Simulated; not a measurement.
Structure optimisation: palladium, diamond

The calculation used DFT, RPBE, plane waves (420 eV) with PAW, scalar-relativistic. (PAW data from PBE, frozen cores regenerated.)

k-point mesh 10×10×10, Fermi-Dirac smearing 0.05 eV, starting moments 0.50, -0.50 μB. Cell and atoms relax.

Starting structure:

```
Pd
1.0
     0.00000    2.70823    2.70823
     2.70823    0.00000    2.70823
     2.70823    2.70823    0.00000
Pd
2
Direct
  0.12500 0.12500 0.12500
  0.87500 0.87500 0.87500
```

Q: The pressure at the start is 28.3 GPa. By how much does the volume change?

A: From 19.86 to 25.62 Å³ per atom, 29.0 %. The final cell has a = 5.896 Å.

Q: How much energy does the relaxation gain?

A: 386.0 meV per atom.

Q: Which magnetic state does it end in?

A: ferromagnetic, net 0.45 μB per atom; moments -0.45 ×2 μB.

Run time: the RPBE relaxation behind this (2 atoms in its input) took 34 s of wall time on 2 threads of Intel Xeon Platinum 8488C (Sapphire Rapids). The host was shared, and the program was a development build.
